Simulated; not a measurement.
A generator proposed this cell of Ti2RuO6.

```
Ti Ru O
1.0
     7.02254   -1.47051    0.00000
     7.02254    1.47051    0.00000
    -0.15949    0.00000    4.66166
Ti Ru O
2 1 6
Direct
  0.34230 0.34230 0.97989
  0.65770 0.65770 0.02011
  0.00000 0.00000 0.50000
  0.43647 0.43647 0.68507
  0.77481 0.77481 0.79736
  0.09764 0.09764 0.80853
  0.90236 0.90236 0.19147
  0.22519 0.22519 0.20264
  0.56353 0.56353 0.31493
```

Theory: DFT PBE, scalar-relativistic, plane waves, PAW. Settings: cutoff 420 eV, Γ-centred mesh 6×6×4 on the computed 9-atom cell, Gaussian smearing of 0.10 eV; collinear spin from starting moments 1.0 1.0 1.0 0.0 0.0 0.0 0.0 0.0 0.0 μB.

The zero of energy is the elements' standard structures at the same level (O₂ as a molecule); no fitted shifts are applied.

Task: How far from equilibrium is it?

Result: The pressure is 14.0 GPa (the mean over three directions, positive in compression), the largest force is 0.92 eV/Å, and the energy is −2.24 eV/atom against the elements. The shortest distance is 1.93 Å.

Task: Is it a good guess?

Result: A good one: relaxing gains under 0.1 eV/atom (the start's value is from the coarse mesh, so the gain is rough) in 14 ionic steps and ends at −2.27 eV/atom on the finer mesh. The symmetry stays C2/m (No. 12). The volume per atom grows by 6.4 %, from 10.7 to 11.4 Å³. The shortest distance goes from 1.93 Å (Ti–O) to 1.95 Å (Ti–O). Conventional cell: a = 14.412 Å, b = 2.973 Å, c = 4.784 Å, β = 91.8°. Around Ti lie 6 O at 1.95–2.00 Å; around Ru lie 6 O at 1.99–2.00 Å; around O on its first site lie 1 Ti at 1.99 Å and 2 Ru at 1.99 Å; 2 more sites not described.

The last run used collinear spin, a 12×12×8 mesh (in the run's order of axes) for its 9-atom cell and Gaussian smearing of 0.10 eV. The magnetic state reached may not be the lowest. The relaxation can't lower the symmetry of the start, and the grade says only how near the guess is to its own end. A later test with randomly moved atoms came back to the same energy, though modes that don't fit the test's cell weren't probed.

Wall time of the runs with 9 atoms in the input, where recorded: PBE single point, 19 s; PBE cell relaxation (2 runs), 1.7 to 7.6 min each. They ran on 4 threads of Intel Xeon at 2.7 GHz. Launch command: `dft run input.yaml --threads 4 --pin off --max-ram 8192MiB --backend cpu --events-out ev --progress --plain --runs-dir out`. The times give a sense of scale, and aren't a controlled comparison. The hosts were shared with other jobs. The program was a development build.
